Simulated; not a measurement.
## Computed Hubbard U of YbO under several protocols (linear response)

```
Yb O
1.0
     0.00000    2.43000    2.43000
     2.43000    0.00000    2.43000
     2.43000    2.43000    0.00000
Yb O
1 1
Direct
  0.50000 0.50000 0.50000
  0.00000 0.00000 0.00000
```

Plane waves and PAW, scalar-relativistic (no spin–orbit coupling), 8×8×8 or 9×9×9 k-mesh, space group Fm-3m; spin: none. U acts on the Yb 4f shell and is computed by perturbation theory on the q mesh given, once.

**Question.** What U results, and how much does the protocol matter?

**Answer.** 
```tsv
k-mesh	functional	mode	start	q mesh	projectors	cutoff (eV)	U (eV)	occupation in the last response cycle	gap with U
8×8×8	PBE	one shot	U = 0	2×2×2	all electron orthogonalised atomic	420	Yb 4f: 8.29	13.73	1.51 eV
9×9×9	PBE	one shot	U = 0	3×3×3	all electron orthogonalised atomic	420	Yb 4f: 8.48	13.73	1.65 eV
8×8×8	LDA	one shot	Yb 6 eV	2×2×2	all electron orthogonalised atomic	420	Yb 4f: 13.85	13.92	2.54 eV
8×8×8	PBE	one shot	U = 0	2×2×2	orthogonalised atomic	420	Yb 4f: 9.31	13.74	1.61 eV
```

With all else alike, changing the projectors from all electron orthogonalised atomic to orthogonalised atomic moves U by +1.02 eV. Values over 10 eV mark a shell too full or too rigid for the method, not a stronger repulsion: a start from a large U pushes the shell to whole filling, where it hardly responds. The values for Yb 4f under 10 eV spread over 1.0 eV, so a U holds for its own projectors and protocol alone. Of 5 runs of this kind 1 is left out: 1 didn't converge.

Caveats: a nearly full, half-full or empty shell responds weakly, so its U is sensitive; near a full or half-full shell U depends strongly on the state from which it is measured; the cell was built on a prototype listed for this compound, which may not be its ambient form; the q mesh was changed only together with the k-mesh, which moved U by 0.19 eV.

Time and hardware: 4 timed runs behind this (inputs of 2 atoms) took 3.8 to 11 s of wall time each, on 4 threads of Intel Xeon Platinum 8559C (Emerald Rapids). Launch command: `dft run input.yaml --threads 4 --pin off --max-ram 6144MiB --backend cpu --events-out ev --progress --plain --runs-dir out`. The hosts were shared with other jobs. The program was a development build.
